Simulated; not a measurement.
In TmN (rock salt type) the Tm atom of the primitive cell, with all its periodic images, is moved by 0.02 Å along x.

```
CELL_PARAMETERS angstrom
0.00000 2.40450 2.40450
2.40450 0.00000 2.40450
2.40450 2.40450 0.00000
ATOMIC_POSITIONS crystal
Tm 0.99584 0.00416 0.00416
N 0.50000 0.50000 0.50000
```

Method: PBE, plane waves, all-electron PAW datasets generated for the crystal, point nucleus.

Cutoff 340 eV; k-mesh 8×8×8 Γ-centred; Fermi–Dirac smearing of 0.1 eV; no spin polarisation; no spin–orbit coupling.

**Question.** What force results, and what does it mean for the zone-centre vibration?

**Answer.** The force on it along the displacement is -0.0710 eV/Å, a force constant of 3.55 eV/Å². With the reduced mass of 12.93 u the zone-centre optical mode lies at 273 cm⁻¹ (8.19 THz) in this finite-step estimate.

```
atom  Fx (eV/Å)  Fy (eV/Å)  Fz (eV/Å)
 Tm1    -0.0710     0.0000     0.0000
  N2     0.0709     0.0000     0.0000
```

The k-mesh is modest, so these values aren't fully converged in k. The open f shell is treated without spin here, so this is a model state and not the ground state.
